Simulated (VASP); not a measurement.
A run of VASP 6.6.1 is set up as follows.

File INCAR:

```
SYSTEM = TiSe
PREC = Accurate ; ENCUT = 600
EDIFF = 1E-6 ; ISMEAR = 0
SIGMA = 0.1 ; LREAL = .False.
LASPH = .True. ; NELM = 100
ALGO = Fast ; ISIF = 3
LWAVE = .False. ; LCHARG = .False.
GGA = PE ; IBRION = 2
NSW = 100 ; EDIFFG = -0.01
```

The input KPOINTS:

```
regular mesh
0
Gamma
  18 18 18
  0 0 0
```

Contents of POSCAR:

```
TiSe
1.0
    3.2046830701      0.0000000000      0.0000000000
    0.0000000000      3.2046830701      0.0000000000
    0.0000000000      0.0000000000      3.2046830701
Ti Se
1 1
Direct
    0.0000000000      0.0000000000      0.0000000000
    0.5000000000      0.5000000000      0.5000000000
```

Potentials or basis: VASP PAW PBE potentials, release 64 (Ti_sv, Se).

Launch:

```console
$ cat potpaw_PBE.64/Ti_sv/POTCAR potpaw_PBE.64/Se/POTCAR > POTCAR
$ mpirun -np 1 vasp_std > vasp.out
```

Question: Estimate the band gap on the k mesh.

Answer: None (metal or under the smearing width).

Final structure:
```
CELL_PARAMETERS angstrom
3.20468 0.00000 0.00000
0.00000 3.20468 0.00000
0.00000 0.00000 3.20468
ATOMIC_POSITIONS crystal
Ti 0.00000 0.00000 0.00000
Se 0.50000 0.50000 0.50000
```

Caveat: the relaxation stopped at its first step, so nothing moved.

Timing: the PBE cell relaxation behind this (2 atoms in its input) took 3 min of wall time on one MPI rank of Intel Xeon Platinum 8488C (Sapphire Rapids). The host was shared, so the time is rough.
